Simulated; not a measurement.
Level of theory: DFT PBE, scalar-relativistic, plane waves, PAW. All cells share a 420 eV cutoff and Γ-centred k meshes spaced at most about 0.3 Å⁻¹ (about 0.25 or finer for metals, 2π included). No spin polarisation.

Temperature and zero-point effects are left out.

Question: Which of these relaxed structures of Ti2TeP2 is the lowest in energy?
A.

```cif
data_structure
_symmetry_space_group_name_H-M 'I4/mmm'
_symmetry_Int_Tables_number 139
_cell_length_a 3.5855
_cell_length_b 3.5855
_cell_length_c 13.3382
_cell_angle_alpha 90.000
_cell_angle_beta 90.000
_cell_angle_gamma 90.000
_cell_volume 171.47
loop_
_atom_site_label
_atom_site_type_symbol
_atom_site_symmetry_multiplicity
_atom_site_Wyckoff_symbol
_atom_site_fract_x
_atom_site_fract_y
_atom_site_fract_z
_atom_site_occupancy
Ti1 Ti 4 e 0.50000 0.50000 0.11752 1
Te1 Te 2 a 0.00000 0.00000 0.00000 1
P1 P 4 d 0.00000 0.50000 0.25000 1
```

B.

```cif
data_structure
_symmetry_space_group_name_H-M 'Immm'
_symmetry_Int_Tables_number 71
_cell_length_a 3.4400
_cell_length_b 3.4964
_cell_length_c 15.8781
_cell_angle_alpha 90.000
_cell_angle_beta 90.000
_cell_angle_gamma 90.000
_cell_volume 190.98
loop_
_atom_site_label
_atom_site_type_symbol
_atom_site_symmetry_multiplicity
_atom_site_Wyckoff_symbol
_atom_site_fract_x
_atom_site_fract_y
_atom_site_fract_z
_atom_site_occupancy
Ti1 Ti 4 j 0.50000 0.00000 0.82400 1
Te1 Te 2 a 0.00000 0.00000 0.00000 1
P1 P 4 j 0.00000 0.50000 0.83142 1
```

C.

```cif
data_structure
_symmetry_space_group_name_H-M 'I4/mmm'
_symmetry_Int_Tables_number 139
_cell_length_a 4.6466
_cell_length_b 4.6466
_cell_length_c 8.2524
_cell_angle_alpha 90.000
_cell_angle_beta 90.000
_cell_angle_gamma 90.000
_cell_volume 178.18
loop_
_atom_site_label
_atom_site_type_symbol
_atom_site_symmetry_multiplicity
_atom_site_Wyckoff_symbol
_atom_site_fract_x
_atom_site_fract_y
_atom_site_fract_z
_atom_site_occupancy
Ti1 Ti 4 d 0.50000 0.00000 0.25000 1
Te1 Te 2 a 0.00000 0.00000 0.00000 1
P1 P 4 e 0.50000 0.50000 0.13394 1
```

Answer: C. The next of these, B, lies 23 meV/atom higher. Forms: C I4/mmm; B Immm; A I4/mmm. Counting P or Te atoms around Ti (for each partner element, those within 1.25 times its shortest distance or 1.15 times the sum of covalent radii, where it is the nearest in units of that sum or under 1.3; a plus sign parts groups by distance over the sum of covalent radii): C has Ti 8; B has Ti 5+2; A has Ti 8. C holds P–P pairs (shortest 2.21 Å) (bonds between like non-metal atoms; other contacts aren't counted). All come from invented guesses. The lowest form computed isn't among them: it has space group Cmmm (No. 65), 18.7 Å³/atom and lies 28 meV/atom below the best shown.

For metals, differences of a few meV/atom aren't resolved. These runs have no spin–orbit coupling, which can matter for Te. Cells relaxed within their symmetry can be saddle points. Some structure types and database cells were kept out of the candidates from the start, so a known form may be missing.
